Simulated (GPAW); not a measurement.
Crystal: Si.

```
CELL_PARAMETERS angstrom
4.12095 0.00000 0.00000
-2.06047 3.56885 0.00000
0.00000 0.00000 2.65479
ATOMIC_POSITIONS crystal
Si 0.33333 0.66667 0.50000
Si 0.66666 0.33334 0.50000
```

The cell was built by a generator and needn't be a form met in nature.

| Item | Value |
| --- | --- |
| Program | GPAW 26.7.0 |
| Task | relaxation of cell and atoms |
| Functional | PBEsol |
| Potentials or basis | PAW data sets generated in the run's folder for this functional |
| Cutoff | 600 eV |
| Basis | pw |
| k mesh | 8 × 8 × 10 |
| Occupations | fermi-dirac, width 0.05 eV |
| Spin | no spin polarisation |

At the start: pressure -1.6 GPa; volume 19.52 Å³/atom.

How do energy, volume and symmetry change on relaxing?

Over 3 steps the energy falls by 2.1 meV/atom and the volume is 19.14 Å³/atom (-2.0 %); space group P6/mmm (No. 191, to 0.05 Å).

Step by step:
| step | energy change (eV) | largest force (eV/Å) | pressure (GPa) | volume (Å³) |
| --- | --- | --- | --- | --- |
| 1 | 0.0000 | 0.0000 | -1.62 | 39.04 |
| 2 | -0.0016 | 0.0000 | -1.28 | 38.88 |
| 3 | -0.0042 | 0.0000 | 0.04 | 38.27 |

Final structure:
```cif
data_structure
_symmetry_space_group_name_H-M 'P 1'
_symmetry_Int_Tables_number 1
_cell_length_a 4.1000
_cell_length_b 4.1000
_cell_length_c 2.6291
_cell_angle_alpha 90.000
_cell_angle_beta 90.000
_cell_angle_gamma 120.000
_cell_volume 38.27
loop_
_atom_site_label
_atom_site_type_symbol
_atom_site_fract_x
_atom_site_fract_y
_atom_site_fract_z
_atom_site_occupancy
Si1 Si 0.33333 0.66667 0.50000 1
Si2 Si 0.66666 0.33334 0.50000 1
```

Caveat: the real-space grid changes only in steps as the cell moves.

Run time: the PBEsol cell relaxation behind this (2 atoms in its input) took 71 s (wall time) on one thread of Arm Neoverse V1. The host was shared with other jobs, which can slow a run.
